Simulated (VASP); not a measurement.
# A VASP 6.6.1 single-point calculation on ZrS₂

INCAR

```
NBANDS = 19
NELECT = 23.9
NSW = 0
LREAL = .FALSE.
LCHARG = .FALSE.
EDIFF = 1E-7
ISMEAR = 0
NELM = 82
IBRION = -1
ENCUT = 520
LASPH = .TRUE.
SIGMA = 0.01
ISIF = 2
ISYM = -1
LWAVE = .FALSE.
PREC = Accurate
GGA = PS
```

KPOINTS

```
KPOINTS created by Atomic Simulation Environment
0
Gamma
4 4 4
0 0 0
```

POSCAR

```
Zr S
 1.0000000000000000
     3.6743990824567114   -0.0000000000291475    0.0000000000000000
    -1.8371995412031135    3.1821229490643184    0.0000000000000000
     0.0000000000000000    0.0000000000000000    5.8568562771081467
 Zr  S
   1   2
Cartesian
  0.0000000000000000 -0.0000000000000000 -0.0000000000000000
  0.0000000000168281  2.1214152993664959  1.4421481278887305
  1.8371995412367694  1.0607076496686745  4.4147081492194165
```

The recommended PBE PAW datasets give the neutral cell 24 valence electrons.

Command

```
mpirun -np 1 vasp_std
```

OSZICAR

```
N       E                     dE             d eps       ncg     rms          rms(c)
DAV:   1     0.164987193275E+03    0.16499E+03   -0.11339E+04  2432   0.111E+03
DAV:   2    -0.148571036132E+02   -0.17984E+03   -0.17587E+03  3078   0.276E+02
DAV:   3    -0.246643940005E+02   -0.98073E+01   -0.97397E+01  4054   0.587E+01
DAV:   4    -0.249088056623E+02   -0.24441E+00   -0.24395E+00  3457   0.787E+00
DAV:   5    -0.249143758236E+02   -0.55702E-02   -0.55690E-02  3572   0.107E+00    0.162E+01
DAV:   6    -0.230083641784E+02    0.19060E+01   -0.50154E+00  2735   0.133E+01    0.745E+00
DAV:   7    -0.229263240747E+02    0.82040E-01   -0.55274E-01  3474   0.400E+00    0.340E+00
DAV:   8    -0.229236944461E+02    0.26296E-02   -0.74796E-02  3020   0.160E+00    0.682E-01
DAV:   9    -0.229230533832E+02    0.64106E-03   -0.88075E-03  2926   0.588E-01    0.443E-01
DAV:  10    -0.229232414420E+02   -0.18806E-03   -0.28717E-03  2951   0.360E-01    0.254E-01
DAV:  11    -0.229230867982E+02    0.15464E-03   -0.56285E-04  2829   0.153E-01    0.489E-02
DAV:  12    -0.229231039470E+02   -0.17149E-04   -0.87357E-05  2799   0.490E-02    0.369E-02
DAV:  13    -0.229231000603E+02    0.38867E-05   -0.84119E-06  3060   0.154E-02    0.966E-03
DAV:  14    -0.229230998555E+02    0.20482E-06   -0.83681E-07  3165   0.411E-03    0.399E-03
DAV:  15    -0.229230999688E+02   -0.11326E-06   -0.25617E-07  2799   0.292E-03    0.293E-03
DAV:  16    -0.229230999026E+02    0.66157E-07   -0.70918E-08  1899   0.146E-03
   1 F= -.22923100E+02 E0= -.22923054E+02  d E =-.911599E-04
```

Standard output (part)

```
POSCAR found type information on POSCAR ZrS
 POSCAR found :  2 types and       3 ions
 LDA part: xc-table for (Slater+PW92), standard interpolation
 POSCAR, INCAR and KPOINTS ok, starting setup
 WAVECAR not read
 entering main loop
 the old and the new charge density differ
    0.162E+01
```

From OUTCAR

```
k-points           NKPTS =     64   k-points in BZ     NKDIM =     64   number of bands    NBANDS=     19

   NELECT =      23.9000    total number of electrons

   dimension x,y,z NGX =    28 NGY =   28 NGZ =   48
   dimension x,y,z NGXF=    56 NGYF=   56 NGZF=   96

  energy-cutoff  :      520.00
  volume of cell :       68.48
      direct lattice vectors                 reciprocal lattice vectors
     3.674399082 -0.000000000  0.000000000     0.272153345  0.157127807  0.000000000
    -1.837199541  3.182122949  0.000000000     0.000000000  0.314255614  0.000000000
     0.000000000  0.000000000  5.856856277     0.000000000  0.000000000  0.170740061

 k-points in reciprocal lattice and weights: KPOINTS created by Atomic Simulation Env
   0.00000000  0.00000000  0.00000000       0.016
   0.25000000  0.00000000  0.00000000       0.016
   0.50000000  0.00000000  0.00000000       0.016
  -0.25000000  0.00000000  0.00000000       0.016
   0.00000000  0.25000000  0.00000000       0.016
   0.25000000  0.25000000  0.00000000       0.016
   0.50000000  0.25000000  0.00000000       0.016
  -0.25000000  0.25000000  0.00000000       0.016
   ...

 E-fermi :   4.3453

 k-point     1 :       0.0000    0.0000    0.0000
  band No.  band energies     occupation
      1     -44.4054      2.00000
      2     -22.5100      2.00000
      3     -22.3454      2.00000
      4     -22.3454      2.00000
      5      -8.1912      2.00000
      6      -6.6723      2.00000
      7       0.0526      2.00000
      8       1.6722      2.00000
      9       1.6722      2.00000
     10       4.4078      0.00000
     11       4.4078      0.00000
     12       4.5665      0.00000
     13       6.0138      0.00000
     14       6.0138      0.00000
     15       6.8236      0.00000
     16       9.4130      0.00000
     17       9.4130      0.00000
     18      10.1857      0.00000
     19      10.2207      0.00000

 k-point     2 :       0.2500    0.0000    0.0000
  band No.  band energies     occupation
      1     -44.3960      2.00000
      2     -22.4856      2.00000
      3     -22.4742      2.00000
      4     -22.3742      2.00000
      5      -7.6264      2.00000
      6      -6.8123      2.00000
      7       0.8063      2.00000
      8       1.4010      2.00000
      9       1.9615      2.00000
     10       1.9859      2.00000
     11       3.4684      2.00000
     12       4.0717      2.00000
     13       5.8927      0.00000
     14       7.1392      0.00000
     15       7.4473      0.00000
     16       9.3904      0.00000
     17       9.5660      0.00000
     18      11.9498      0.00000
     19      12.7150      0.00000

 k-point     3 :       0.5000    0.0000    0.0000
  band No.  band energies     occupation
      1     -44.3866      2.00000
      2     -22.6081      2.00000
      3     -22.4516      2.00000
      4     -22.4027      2.00000
      5      -7.1588      2.00000
      6      -6.7423      2.00000
      7       0.1037      2.00000
      8       1.9219      2.00000
      9       2.0154      2.00000
     10       2.0161      2.00000
     11       2.6530      2.00000
     12       3.2526      2.00000
     13       5.5709      0.00000
     14       7.7191      0.00000
     15       7.9937      0.00000
     16      10.2402      0.00000
     17      10.3979      0.00000
     18      11.1475      0.00000
     19      12.5150      0.00000

 ...

  Total       -1.7868141     -1.7868110     -1.4800647      0.0000025      0.0000001      0.0000004
  in kB      -41.8044101    -41.8043377    -34.6276824      0.0000586      0.0000022      0.0000100
  external PRESSURE =     -39.4121434 kB  Pullay stress =       0.0000000 kB

 POSITION                                       TOTAL-FORCE (eV/Angst)
 -----------------------------------------------------------------------------------
      0.00000      0.00000      0.00000        -0.000000     -0.000000     -0.000000
      0.00000      2.12142      1.44215        -0.000000      0.000000     -0.064357
      1.83720      1.06071      4.41471         0.000001     -0.000000      0.064357
 -----------------------------------------------------------------------------------
    total drift:                                0.000001      0.000000     -0.000001

  FREE ENERGIE OF THE ION-ELECTRON SYSTEM (eV)
  ---------------------------------------------------
  free  energy   TOTEN  =       -22.9230999026 eV

  energy  without entropy=      -22.9230087427  energy(sigma->0) =      -22.92305432
```

It converged. Results: pressure -3.9 GPa; largest force 0.06 eV/Å.

The cell is charged and sits in a uniform background.

On sound settings PBEsol gives a gap of 0.81 eV on its mesh and a pressure of -1.9 GPa for the intended cell.

The run took about 34 s on one core of a shared host (Intel Xeon 6975P-C) and held 0.22 GiB at most.
